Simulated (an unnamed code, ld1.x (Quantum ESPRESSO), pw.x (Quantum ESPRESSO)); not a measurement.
**ruthenium (Ru): does the ultrasoft potential hold in the solid?**

- Element: ruthenium (Ru)
- Generator: ld1.x (Quantum ESPRESSO) 7.5
- Type: ultrasoft
- Functional: PBEsol
- Relativity: scalar-relativistic
- Frozen core: [Ar] 3d10
- Valence charge: 16
- Reference configuration: 4s2 4p6 4d7 5s1 5p0
- Partial waves: 4s (bound): rcut 1.40, rcutus 1.50 bohr; 5s (bound): rcut 1.40, rcutus 1.50 bohr; 4p (bound): rcut 1.65, rcutus 2.10 bohr; 5p (bound, empty): rcut 1.65, rcutus 2.10 bohr; 4d (bound): rcut 1.70, rcutus 2.15 bohr; 4d channel at 2.55 Ry: rcut 1.70, rcutus 2.15 bohr
- Local potential: all-electron potential smoothed inside 1.75 bohr (lloc = -2)
- Core correction: a·sin(br)/r model core inside 1.45 bohr
- Augmentation charge: PSQ, inside the norm-conserving radii

Crystal test: bcc Ru in pw.x 7.5, no spin, 15³ k-points, Fermi–Dirac smearing 0.01 Ry, cutoffs 55/440 Ry. The reference is all-electron LAPW (unnamed code) with the same functional, mesh and smearing; V0 and B0 come from Birch–Murnaghan fits to the pressures at five volumes. Errors are pseudo minus all-electron; Δ is the rms difference of the E(V) curves that follow from these fits, minima aligned, over ±6 % about the mean V0. Mesh and smearing are coarse, so the numbers serve the comparison and aren't converged zero-temperature values; the lattice is a test structure that the element need not adopt.

All-electron: a0 = 3.021 Å (V0 = 13.79 Å³/atom), B0 = 307.4 GPa.

**Question.** How far does the potential miss the all-electron equation of state?

**Answer.** mean pressure error (GPa): +5.56; a0 (Å): 3.038; a0 error (%): +0.56; B0 error (%): -1.3; Δ (meV/atom): 15.9. This is a poor potential for the solid. Atomic configuration tests: 2 of 7 tests not solved or not reliable.

```csv
V (Å³/atom),P all-electron (GPa),P pseudo (GPa)
13.080,18.34,25.42
13.424,8.71,14.75
13.768,0.38,5.77
14.112,-6.82,-1.99
14.456,-13.03,-8.58
```

**Question.** At the middle volume, how do free energy and pressure move when the wave cutoff is lowered (ecutrho held at 440 Ry)?

**Answer.**

```
cutoff (Ry)  shift of F (meV/atom)  shift of P (GPa)
         25                 +634.1            -18.83
         33                  +84.0             -1.40
         44                  +22.5             -0.72
```

Input at the middle volume:

```
&control
  calculation='scf', prefix='x', pseudo_dir='./', outdir='./tmp', tstress=.true., disk_io='none'
/
&system
  ibrav=0, nat=1, ntyp=1, ecutwfc=55, ecutrho=440, nbnd=16,
  occupations='smearing', smearing='fd', degauss=0.01
/
&electrons
  conv_thr=1e-09, mixing_beta=0.4, electron_maxstep=70
/
ATOMIC_SPECIES
Ru 1.0 Ru.UPF
CELL_PARAMETERS angstrom
  -1.50986096 1.50986096 1.50986096
  1.50986096 -1.50986096 1.50986096
  1.50986096 1.50986096 -1.50986096
ATOMIC_POSITIONS crystal
Ru 0.0000 0.0000 0.0000
K_POINTS automatic
15 15 15 0 0 0
```

```bash
pw.x < Ru.scf.in > Ru.scf.out
```

Lines of the output:

```
Message from routine setup:
     using ibrav=0 with symmetry is DISCOURAGED, use correct ibrav instead
     lattice parameter (alat)  =       4.9419  a.u.
     unit-cell volume          =      92.9111 (a.u.)^3
     number of electrons       =        16.00
     number of Kohn-Sham states=           16
     kinetic-energy cutoff     =      55.0000  Ry
     charge density cutoff     =     440.0000  Ry
     scf convergence threshold =      1.0E-09
     Exchange-correlation= PBESOL
     number of k points=   120  Fermi-Dirac smearing, width (Ry)=  0.0100
     iteration #  1     ecut=    55.00 Ry     beta= 0.40
     total energy              =    -190.58529703 Ry
     estimated scf accuracy    <       0.27703315 Ry
     iteration #  2     ecut=    55.00 Ry     beta= 0.40
     total energy              =    -190.64099746 Ry
     estimated scf accuracy    <       0.00493729 Ry
     iteration #  3     ecut=    55.00 Ry     beta= 0.40
     total energy              =    -190.64722324 Ry
     estimated scf accuracy    <       0.00285842 Ry
     iteration #  4     ecut=    55.00 Ry     beta= 0.40
     total energy              =    -190.64853652 Ry
     estimated scf accuracy    <       0.00171547 Ry
     iteration #  5     ecut=    55.00 Ry     beta= 0.40
     total energy              =    -190.64851442 Ry
     estimated scf accuracy    <       0.00035002 Ry
     iteration #  6     ecut=    55.00 Ry     beta= 0.40
     total energy              =    -190.64859432 Ry
     estimated scf accuracy    <       0.00001017 Ry
     iteration #  7     ecut=    55.00 Ry     beta= 0.40
     total energy              =    -190.64859398 Ry
     estimated scf accuracy    <       0.00001161 Ry
     iteration #  8     ecut=    55.00 Ry     beta= 0.40
     total energy              =    -190.64859532 Ry
     estimated scf accuracy    <       0.00000026 Ry
     iteration #  9     ecut=    55.00 Ry     beta= 0.40
     total energy              =    -190.64859548 Ry
     estimated scf accuracy    <       0.00000002 Ry
     iteration # 10     ecut=    55.00 Ry     beta= 0.40
     total energy              =    -190.64859545 Ry
     estimated scf accuracy    <       0.00000013 Ry
     iteration # 11     ecut=    55.00 Ry     beta= 0.40
     total energy              =    -190.64859548 Ry
     estimated scf accuracy    <       0.00000001 Ry
     iteration # 12     ecut=    55.00 Ry     beta= 0.40
     the Fermi energy is    23.2275 ev
!    total energy              =    -190.64859548 Ry
     estimated scf accuracy    <          1.3E-10 Ry
     smearing contrib. (-TS)   =      -0.00842687 Ry
     The total energy is F=E-TS. E is the sum of the following terms:
     one-electron contribution =     -36.47711471 Ry
     hartree contribution      =      29.20144089 Ry
     xc contribution           =     -20.10288953 Ry
     ewald contribution        =    -163.26160526 Ry
     convergence has been achieved in  12 iterations
          total   stress  (Ry/bohr**3)                   (kbar)     P=       57.68
     Message from routine punch:
     Nothing written, as per user request (disk_io='none')
```

The run at the middle volume (120 k-points, 12 iterations) took about 26 s on one core of a shared host (Neoverse-V1, 32 threads, 247 GiB, load 20).
